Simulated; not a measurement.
Recipe of this trial structure of Sr4Sc: random cell by space group and Wyckoff sites (P6_3mc, No. 186). The dimensions are guesses.

```
Sr Sc
1.0
     6.09679    0.00000    0.00000
    -3.04839    5.27997    0.00000
     0.00000    0.00000   10.73001
Sr Sc
8 2
Direct
  0.33333 0.66667 0.16275
  0.66667 0.33333 0.66275
  0.13908 0.86092 0.56768
  0.13908 0.27816 0.56768
  0.72184 0.86092 0.56768
  0.86092 0.13908 0.06768
  0.86092 0.72184 0.06768
  0.27816 0.13908 0.06768
  0.33333 0.66667 0.47684
  0.66667 0.33333 0.97684
```

Level of theory: DFT PBE, scalar-relativistic, plane waves, PAW. Cutoff 420 eV, Gaussian smearing, Γ-centred meshes. Cell and atoms relax first on a coarse mesh, the cell is then made exact in the group found at 0.06 to 0.08 Å, and last on a converged mesh; the steps can't lower the symmetry of their start. A test start found moments, so the last steps have collinear spin.

A guess keeps its type if space group and coordination stay and the shape of the cell changes little (axis ratios within about 15 %, angles within 6°); the volume may change.

Question: Does it keep its structure type, or change into something else?

Answer: It doesn't keep its type. The symmetry stays P6_3mc (No. 186). The volume per atom grows by 44.4 %, from 34.5 to 49.9 Å³. The shortest distance goes from 2.27 Å (Sr–Sc) to 3.40 Å (Sr–Sc). The ratio c/a of the conventional cell changes by a factor of 0.69. Counting neighbours within 15 % of an atom's shortest distance, the start has Sc 3, Sr 3/7 and the end Sc 4, Sr 4/8. In detail, at the end Sr on a site of symmetry 3m has 1 Sc at 3.40 Å, 3 Sr at 3.88 Å and 6 Sr at 4.21 Å; around Sr on a site of symmetry m lie 1 Sc at 3.72 Å, 5 Sr at 3.85–3.95 Å, 2 Sr at 4.21 Å and 2 Sc at 4.30 Å; Sc is surrounded by 1 Sr at 3.40 Å, 3 Sr at 3.72 Å and 6 Sr at 4.30 Å.

```cif
data_structure
_symmetry_space_group_name_H-M 'P6_3mc'
_symmetry_Int_Tables_number 186
_cell_length_a 7.8002
_cell_length_b 7.8002
_cell_length_c 9.4640
_cell_angle_alpha 90.000
_cell_angle_beta 90.000
_cell_angle_gamma 120.000
_cell_volume 498.68
loop_
_atom_site_label
_atom_site_type_symbol
_atom_site_symmetry_multiplicity
_atom_site_Wyckoff_symbol
_atom_site_fract_x
_atom_site_fract_y
_atom_site_fract_z
_atom_site_occupancy
Sr1 Sr 2 b 0.33333 0.66667 0.99539 1
Sr2 Sr 6 c 0.16445 0.83555 0.66426 1
Sc1 Sc 2 b 0.33333 0.66667 0.35445 1
```

The zero of energy is the elements' standard structures at the same level; no fitted shifts are applied.

Question: At what energy does it end?

Answer: +0.39 eV/atom. The separate elements lie lower, so it is unstable against them.

The last run used collinear spin, a 6×6×4 mesh (in the run's order of axes) for its 10-atom cell and Gaussian smearing of 0.10 eV. Another magnetic order may lie lower. Symmetry constrained the relaxation, so the result can be a saddle point. Another cell of the same search, in I4/m, lies 148 meV/atom lower, so this cell isn't the stable form at this level.

In counts of neighbours, a slash parts the counts of unlike sites.

Wall time of the runs, where recorded: PBE single point (10 atoms), 80 s; PBE cell relaxation (3 runs, 5 to 10 atoms), 3.5 to 17 min each. They ran on one thread of Arm Neoverse V1. Launch command: `dft run input.yaml --threads 1 --pin off --max-ram 2560MiB --backend cpu --events-out ev --progress --plain --runs-dir out`. The times give a sense of scale, and aren't a controlled comparison. The hosts were shared, and the program was a development build.
